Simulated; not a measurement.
## Pt, A15: geometry optimisation

Theory: DFT, LDA (PW92), plane waves (420 eV) with PAW, scalar-relativistic. The PAW files were generated under PBE, with cores re-solved for the functional.

k-point mesh 5×5×5, Fermi-Dirac smearing 0.1 eV, no spin polarisation. Cell and atoms relax.

Starting structure:

```cif
data_structure
_symmetry_space_group_name_H-M 'P 1'
_symmetry_Int_Tables_number 1
_cell_length_a 4.9428
_cell_length_b 4.9428
_cell_length_c 4.9428
_cell_angle_alpha 90.000
_cell_angle_beta 90.000
_cell_angle_gamma 90.000
_cell_volume 120.76
loop_
_atom_site_label
_atom_site_type_symbol
_atom_site_fract_x
_atom_site_fract_y
_atom_site_fract_z
_atom_site_occupancy
Pt1 Pt 0.00000 0.00000 0.00000 1
Pt2 Pt 0.50000 0.50000 0.50000 1
Pt3 Pt 0.25000 0.00000 0.50000 1
Pt4 Pt 0.75000 0.00000 0.50000 1
Pt5 Pt 0.50000 0.25000 0.00000 1
Pt6 Pt 0.50000 0.75000 0.00000 1
Pt7 Pt 0.00000 0.50000 0.25000 1
Pt8 Pt 0.00000 0.50000 0.75000 1
```

The pressure at the start is 3.9 GPa. By how much does the volume change?

From 15.09 to 15.30 Å³ per atom, 1.4 %. The final cell has a = 4.965 Å.

How much energy does the relaxation gain?

2.5 meV per atom.

Time and hardware: the run behind this (8 atoms in its input) needed 7.6 s on 4 threads of Arm Neoverse V1, with a peak memory of 0.53 GiB. The command was `dft run input.yaml --threads 4 --pin off --max-ram 8192MiB --backend cpu --events-out ev --progress --plain --runs-dir out`. The host was shared, so the time is rough. The program was a development build.
